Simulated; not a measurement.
Trial structures of KSnCl3

KSnCl3 was placed in 4 structures, borrowed from other compounds or built from prototypes, and relaxed with PBEsol and then r2SCAN+rVV10, symmetry kept. Energies are static, from a final single point; gaps are the least over its mesh and special points. No spin polarisation and no zero-point or thermal terms; whether a cell exists isn't addressed.

| start | ends in | volume (Å³/atom) | energy, r2SCAN+rVV10 (meV/atom) | gap, r2SCAN+rVV10 (eV) | shaken (PBEsol) |
| --- | --- | --- | --- | --- | --- |
| KZnF3 type (No. 221) | Pm-3m | 33.29 | 87 | 0.80 | falls 46 meV |
| SrTiO3 type (No. 140) | I4/mcm | 31.17 | 38 | 1.32 | falls 16 meV |
| cubic perovskite | Pm-3m | 33.30 | 87 | 0.80 | falls 74 meV |
| NaNbO3 type (No. 148) | R-3 | 32.26 | 0 | 3.81 | returns (20 atoms) |

Energies count from the lowest cell; the last column tells what a randomly displaced small cell does when relaxed without symmetry, which tests only the distortions that fit it.

Of the symmetric cells the lowest is the one started from NaNbO3 type (No. 148), which ends in R-3 (No. 148), 38 meV an atom below the next (SrTiO3 type (No. 140)). With PBEsol some shaken cells land within 15 meV an atom of the lowest symmetric one. Other structures, not tried here, could lie lower.

The start from cubic perovskite relaxes into the same structure as KZnF3 type (No. 221). The falls are PBEsol's, in meV an atom on the shaken cell's own mesh; a cell that falls isn't a minimum, and its place in the table may change once it distorts.

The cells in order of energy (the first three):
- NaNbO3 type (No. 148): R-3, 32.26 Å³ an atom. Around K lie 6 Cl at 3.06–3.15 Å; around Sn lie 3 Cl at 2.60 Å; around Cl lie 1 Sn at 2.60 Å and 2 K at 3.06–3.15 Å.
- SrTiO3 type (No. 140): I4/mcm, 31.17 Å³ an atom. K has 8 Cl at 3.29–3.75 Å; Sn has 6 Cl at 2.77–2.79 Å; Cl has 2 Sn at 2.79 Å and 2 K at 3.29 Å; Cl has 2 Sn at 2.77 Å and 4 K at 3.75 Å.
- KZnF3 type (No. 221): Pm-3m, 33.29 Å³ an atom. K has 12 Cl at 3.89 Å; Sn has 6 Cl at 2.75 Å; Cl has 2 Sn at 2.75 Å and 4 K at 3.89 Å.

The lowest symmetric cell:
```xyz
10
Lattice="3.9643 2.2888 5.9259 -3.9643 2.2888 5.9259 0.0000 -4.5776 5.9259" Properties=species:S:1:pos:R:3 pbc="T T T"
K     0.0000    0.0000   11.1632
K     0.0000    0.0000    6.6146
Sn    0.0000    0.0000   15.1474
Sn    0.0000    0.0000    2.6304
Cl   -2.8302   -0.5799    7.6278
Cl    0.9129    2.7410    7.6278
Cl    1.9173   -2.1611    7.6278
Cl    2.8302    0.5799   10.1500
Cl   -0.9129   -2.7410   10.1500
Cl   -1.9173    2.1611   10.1500
```

Spin-orbit coupling is left out, which matters wherever the heavy atoms make up the band edges.

Wall times: r2SCAN+rVV10 single point (4 runs, 5 to 10 atoms), 8.5 to 36 s each on 2 threads; r2SCAN+rVV10 relaxation (4 runs, 5 to 10 atoms), 15 s to 3 min each on 2 threads; PBEsol relaxation (8 runs, 5 to 20 atoms), 3.8 s to 3.2 min each on 2 threads, plus one NVIDIA H100 GPU for 4 of the runs. They ran on 2 threads of AMD EPYC 7R13 (Zen 3), plus one NVIDIA H100 GPU for 4 of the runs. The times give a sense of scale, and aren't a controlled comparison. The hosts were shared, so the times are rough. The program was a development build.
